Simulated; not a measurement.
A crystal relaxed with r2SCAN in a PAW code has space group Fm-3m (No. 225) and a = 4.923 Å.

| atom | site | x | y | z |
| --- | --- | --- | --- | --- |
| Xx | 4a | 0.0000 | 0.0000 | 0.0000 |
| F | 8c | 0.2500 | 0.2500 | 0.7500 |

The r2SCAN gap is indirect, 7.34 eV (X to Γ), below the direct gap of 8.03 eV at Γ. With HSE06 the valence top lies at X and the conduction bottom at Γ, 8.70 eV higher; the smallest vertical gap, at Γ, is 9.41 eV. Meshes: r2SCAN 10×10×10, HSE06 6×6×6. r2SCAN's ε∞ is 2.1 in all directions.

Question: Which element is Xx?
A. Mg
B. Be
C. Ba
D. Hg

Answer: A. Xx is Mg: a 3-atom cell of MgF2 built on the fluorite structure (relaxed group Fm-3m). Around Mg lie 8 F at 2.13 Å; around F lie 4 Mg at 2.13 Å.

Spin-unpolarised throughout. Whether this structure exists isn't addressed.

The meshes of the hybrids are coarse, so their gaps aren't converged to the digits shown.

Cost: 7 timed runs behind this (inputs of 3 atoms) took 0.8 to 32 s of wall time each (median 4.9 s), on 2 threads of AMD EPYC 7R13 (Zen 3), plus one NVIDIA H100 GPU for 2 of the runs. The hosts were shared with other jobs. The program was a development build.
